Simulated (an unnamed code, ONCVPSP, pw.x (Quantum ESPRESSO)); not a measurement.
# Equation-of-state test of one ONCV potential (tungsten)

- Element: W (Z = 74)
- Generator: ONCVPSP 4.0.1.1 (patched build)
- Type: optimised norm-conserving Vanderbilt (ONCV)
- Functional: PBE
- Relativity: scalar-relativistic
- Frozen core: [Kr] 4d10 4f14
- Valence charge: 14
- Reference configuration: 5s2 5p6 5d4 6s2
- Partial waves: 5s+6s: rc 2.10 bohr, ncon 4, nbas 8, qcut 4.9 1/bohr, 2 projectors; 5p: rc 1.45 bohr, ncon 4, nbas 8, qcut 10.1 1/bohr, 1 projector; 5d: rc 2.10 bohr, ncon 4, nbas 9, qcut 8.5 1/bohr, 1 projector
- Local potential: polynomial inside 1.35 bohr (lpopt 5, dvloc0 -1 Ha)
- Core correction: none

Atomic tests: cutoffs needed: 33 Ha and 39 Ha (the cutoffs (Ha) at which the residual kinetic energy of the hardest occupied pseudo-wave falls to 1 and 0.1 mHa per electron); ghost test: no bound ghost flagged; GHOST(+) flagged for s at 85.4 eV; largest excitation error: +26 meV (all-electron minus pseudo) for 5s2 5p6 5d4 6s1 6p1, out of 4 test configurations.

Crystal test: bcc W in pw.x 7.5, no spin, 14³ k-points, Fermi–Dirac smearing 0.01 Ry, cutoffs 95/380 Ry. The reference is all-electron LAPW (unnamed code) with the same functional, mesh and smearing; V0 and B0 come from Birch–Murnaghan fits to the pressures at five volumes. Errors are pseudo minus all-electron; Δ is the rms difference of the E(V) curves that follow from these fits, minima aligned, over ±6 % about the mean V0. Mesh and smearing are coarse, so the numbers serve the comparison and aren't converged zero-temperature values; the lattice is a test structure that the element need not adopt.

All-electron: a0 = 3.184 Å (V0 = 16.15 Å³/atom), B0 = 300.6 GPa.

Q: How far does the potential miss the all-electron equation of state?

A: mean pressure error (GPa): -4.92; a0 (Å): 3.167; a0 error (%): -0.55; B0 error (%): +1.3; Δ (meV/atom): 17.5. This is a poor potential for the solid.

```json
{"V (Å³/atom)": "15.323", "P all-electron (GPa)": "17.51", "P pseudo (GPa)": "11.72"}
{"V (Å³/atom)": "15.727", "P all-electron (GPa)": "8.35", "P pseudo (GPa)": "3.06"}
{"V (Å³/atom)": "16.130", "P all-electron (GPa)": "0.30", "P pseudo (GPa)": "-4.57"}
{"V (Å³/atom)": "16.533", "P all-electron (GPa)": "-6.79", "P pseudo (GPa)": "-11.29"}
{"V (Å³/atom)": "16.936", "P all-electron (GPa)": "-13.02", "P pseudo (GPa)": "-17.18"}
```

Q: At the middle volume, how do free energy and pressure move when the wave cutoff is lowered (ecutrho kept at four times it)?

A:

```csv
cutoff (Ry),shift of F (meV/atom),shift of P (GPa)
43,+3141.2,-86.31
57,+627.5,-31.53
76,+29.0,-2.80
```

The run at the middle volume (104 k-points, 9 iterations) took about 73 s on one core of a shared host (Neoverse-N1, 64 threads, 124 GiB, load 51).
